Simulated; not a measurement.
Cd₄Se₃S: competing structures

These are results of DFT PBE, scalar-relativistic, plane waves, PAW, not measurements. All cells share a 420 eV cutoff and Γ-centred k meshes spaced at most about 0.3 Å⁻¹ (2π included). No spin polarisation.

The zero of energy is the elements' standard structures at the same level; no fitted shifts are applied.

These are static total energies at zero pressure. The comparison covers the computed candidates alone. Kohn–Sham gaps at this level usually fall short of measured ones. The reference forms of S and Se are held partly by dispersion forces, which this level lacks.

Invented guesses were relaxed alike, and ends that match in structure were merged. ΔE counts from the first row. Coordination counts S or Se atoms around Cd (for each partner element, those within 1.25 times its shortest distance or 1.15 times the sum of covalent radii, where it is the nearest in units of that sum or under 1.3). The ends were matched against large subsets of the Crystallography Open Database and the Materials Project, so a missing match doesn't prove that a structure is unreported.

| # | reached from | type and space group | atoms | Å³/atom | coordination | ΔE (meV/atom) | gap on mesh (eV) | in databases | checks |
| --- | --- | --- | --- | --- | --- | --- | --- | --- | --- |
| 1 | Se and S ordered on zinc blende sites | I-42m (No. 121) | 8 | 28.8 | Cd 4 | 0 | 0.61 | no match | - |
| 2 | Se and S ordered on zinc blende sites | P-4m2 (No. 115) | 8 | 28.8 | Cd 4 | 1 | 0.59 | no match | - |
| 3 | Se and S ordered on zinc blende sites | P-43m (No. 215) | 8 | 28.8 | Cd 4 | 1 | 0.60 | no match | no imaginary mode at Γ (other wave vectors untested) |
| 4 | Se and S ordered on wurtzite sites | P3m1 (No. 156) | 8 | 28.8 | Cd 4 | 3 | 0.59 | no match | - |

The first two are tied within the noise. The first: Space group I-42m (No. 121), tetragonal, a = 6.129 Å, c = 12.251 Å. Cd has 1 S at 2.58 Å and 3 Se at 2.68–2.69 Å; around Se on a site of symmetry -42m lie 4 Cd at 2.69 Å; Se on a site of symmetry -4 has 4 Cd at 2.68 Å; S has 4 Cd at 2.58 Å. Its energy over the elements is −0.636 eV/atom. Whether it is stable depends on the other phases of the system, which aren't compared here. An observed structure of this formula, if there is one, may be missing.

```cif
data_structure
_symmetry_space_group_name_H-M 'I-42m'
_symmetry_Int_Tables_number 121
_cell_length_a 6.1286
_cell_length_b 6.1286
_cell_length_c 12.2505
_cell_angle_alpha 90.000
_cell_angle_beta 90.000
_cell_angle_gamma 90.000
_cell_volume 460.12
loop_
_atom_site_label
_atom_site_type_symbol
_atom_site_symmetry_multiplicity
_atom_site_Wyckoff_symbol
_atom_site_fract_x
_atom_site_fract_y
_atom_site_fract_z
_atom_site_occupancy
Cd1 Cd 8 i 0.74261 0.74261 0.37800 1
Se1 Se 2 b 0.50000 0.50000 0.00000 1
Se2 Se 4 d 0.50000 0.00000 0.25000 1
S1 S 2 a 0.00000 0.00000 0.00000 1
```

The second: Space group P-4m2 (No. 115), tetragonal, a = 4.337 Å, c = 12.233 Å. Around Cd on its first site lie 2 S at 2.59 Å and 2 Se at 2.67 Å; around Cd on its second site lie 4 Se at 2.68 Å; Se on a site of symmetry 2mm has 4 Cd at 2.67–2.68 Å; around S lie 4 Cd at 2.59 Å; 1 more site not described. Counting S or Se atoms around Cd, the first and the second both have Cd 4. Shaken at random and relaxed again, row 3 came back. Cells without such a test can be saddle points.

```yaml
crystal:
  lattice:
    - [4.33651, 0.00000, 0.00000]
    - [0.00000, 4.33651, 0.00000]
    - [0.00000, 0.00000, 12.23262]
  atoms:
    - { symbol: Cd, position: [0.50000, 0.00000, 0.88435] }
    - { symbol: Cd, position: [0.00000, 0.50000, 0.11565] }
    - { symbol: Cd, position: [0.50000, 0.00000, 0.37166] }
    - { symbol: Cd, position: [0.00000, 0.50000, 0.62834] }
    - { symbol: Se, position: [0.50000, 0.50000, 0.24357] }
    - { symbol: Se, position: [0.00000, 0.00000, 0.50000] }
    - { symbol: Se, position: [0.50000, 0.50000, 0.75643] }
    - { symbol: S, position: [0.00000, 0.00000, 0.00000] }
```
